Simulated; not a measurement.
The system is BIr.

```
B Ir
1.0
     2.73593    0.00000    0.00000
     0.00000    2.73593    0.00000
     0.00000    0.00000    2.73593
B Ir
1 1
Direct
  0.50000 0.50000 0.50000
  0.00000 0.00000 0.00000
```

The cell was built by a generator and needn't be a form met in nature.

- Program: an electronic-structure code
- Task: relaxation of cell and atoms
- Functional: LDA
- Potentials or basis: built-in PAW
- Cutoff: 420 eV (not typed: the program's choice for these potentials)
- k mesh: 10 × 10 × 10
- Occupations: fermi-dirac, width 0.05 eV
- Spin: no spin polarisation
- Hubbard terms: Ir d U = 4 eV

At the start: volume 10.24 Å³/atom.

**Question.** How do energy, volume and symmetry change on relaxing?

**Answer.** It ends after 5 steps and the volume is 9.85 Å³/atom (-3.8 %); space group Pm-3m (No. 221, to 0.05 Å).

Step by step:
| step | energy change (eV) | largest force (eV/Å) | volume (Å³) |
| --- | --- | --- | --- |
| 1 | 0.0000 | 0.0000 | 20.48 |
| 2 | -0.0218 | 0.0000 | 19.24 |
| 3 | -0.0344 | 0.0000 | 19.73 |
| 4 | -0.0345 | 0.0000 | 19.70 |
| 5 | -0.0339 | 0.0000 | 19.70 |

Final structure:
```
B Ir
1.0
     2.70078    0.00000    0.00000
     0.00000    2.70078    0.00000
     0.00000    0.00000    2.70078
B Ir
1 1
Direct
  0.50000 0.50000 0.50000
  0.00000 0.00000 0.00000
```

Caveat: the plane-wave basis is chosen anew once the cell has moved, so the energies of steps on either side of that aren't comparable; U without spin polarisation on a metal has little footing; the PAW data sets come from PBE, with cores solved anew for the run's functional, which leaves a small shift of forces and pressure; the U is typed as a test and isn't derived for this compound.

Time and hardware: the LDA+U cell relaxation behind this (2 atoms in its input) took 4.5 s of wall time on 2 threads of Arm Neoverse V2, with a peak memory of 0.3 GiB. The command was `dft run input.yaml --threads 2 --pin off --max-ram 5632MiB --backend cpu --events-out ev --progress --plain --runs-dir out`. The host was shared with other jobs. The program was a development build.
